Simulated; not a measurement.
CaSb, all-electron reference calculation

This is model CaSb built from the zinc-blende structure and then distorted, expanded.

Level of theory: PBE (LAPW, all electrons, scalar-relativistic, point nucleus). Sampling: 2×2×2 (shift 0.5, 0.5, 0.5 mesh steps) mesh with 0.15 eV Fermi–Dirac smearing (a coarse mesh, not converged over the zone). For a metal, stress, forces and moments on so few k-points can be far from the converged ones. On this fcc-type cell the shift lowers the mesh's symmetry. The run is spin-unpolarised. The cell's electron count is odd, so a run with spin could end lower.

```
Sb Ca
1.0
    -3.76900    0.14774    3.91469
    -0.18423    3.75506    3.87820
    -3.91816    3.94071   -0.00142
Sb Ca
1 1
Direct
  0.93214 0.65659 0.79120
  0.26007 0.86699 0.08143
```

| atom | Fx (eV/Å) | Fy (eV/Å) | Fz (eV/Å) |
| --- | --- | --- | --- |
| Sb1 | -0.628 | -0.457 | 0.678 |
| Ca2 | 0.628 | 0.457 | -0.678 |

Stress xx yy zz yz xz xy in GPa, positive in compression: -2.23 -1.06 -0.81 -1.93 -0.59 1.31.

| Quantity | Value |
| --- | --- |
| All-electron E − TS, for this scheme | -194887.846 eV |
| Pressure | -1.37 GPa |
| Largest force | 1.031 eV/Å |
